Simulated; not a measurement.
Below is a relaxed structure of TiW5C6. The cell was found from a structure generator's guess, not taken from experiment.

Method: DFT PBE, scalar-relativistic, plane waves, PAW. Cutoff 420 eV, Γ-centred mesh, Gaussian smearing, no spin polarisation.

```
Ti W C
1.0
     3.08704    0.00000    0.00000
    -1.54352    2.67346    0.00000
     0.00000    0.00000   15.17194
Ti W C
1 5 6
Direct
  0.00000 0.00000 0.50000
  0.33333 0.66667 0.83428
  0.66667 0.33333 0.66474
  0.33333 0.66667 0.33526
  0.66667 0.33333 0.16572
  0.00000 0.00000 0.00000
  0.00000 0.00000 0.75031
  0.33333 0.66667 0.58282
  0.66667 0.33333 0.41718
  0.00000 0.00000 0.24969
  0.33333 0.66667 0.08296
  0.66667 0.33333 0.91704
```

Formation energies are uncorrected and refer to the elements' standard structures at the same level.

**Question.** Find its symmetry and describe it.

**Answer.** P-3m1 (No. 164), with Ti and W ordered on rock salt sites. Conventional cell: a = 3.087 Å, c = 15.172 Å. Ti has 6 C at 2.18 Å, 6 W at 3.07 Å and 6 Ti at 3.09 Å; around W on a site of symmetry 3m lie 6 C at 2.18–2.19 Å; W on a second site of symmetry 3m is surrounded by 6 C at 2.17–2.21 Å, 3 Ti at 3.07 Å and 9 W at 3.09–3.13 Å; around C on its first site lie 6 W at 2.19–2.21 Å; 3 more sites not described.

**Question.** How far does it lie from the elements in energy?

**Answer.** +0.06 eV/atom. It can't be a ground state, since the elements alone are lower.

**Question.** Is it a metal?

**Answer.** Yes, bands cross the Fermi level on the 12×12×4 mesh.

The last run used a 12×12×4 mesh (in the run's order of axes) for its 12-atom cell and Gaussian smearing of 0.10 eV. Spin–orbit coupling, which can matter for W, is left out. The reference form of C is held partly by dispersion forces, which this level lacks. Symmetry constrained the relaxation, so the result can be a saddle point. Another cell of TiW5C6 relaxed alike but with spin, in P-6m2, lies 209 meV/atom lower, so this cell isn't the stable form at this level.

Wall times with 12 atoms in the input, where recorded: PBE single point (2 runs), 4.3 to 17 s each; PBE cell relaxation (3 runs), 47 s to 14 min each. They ran on one thread of Arm Neoverse V2. Launch command: `dft run input.yaml --threads 1 --pin off --max-ram 2560MiB --backend cpu --events-out ev --progress --plain --runs-dir out`. The times give a sense of scale, and aren't a controlled comparison. The hosts were shared with other jobs. The program was a development build.
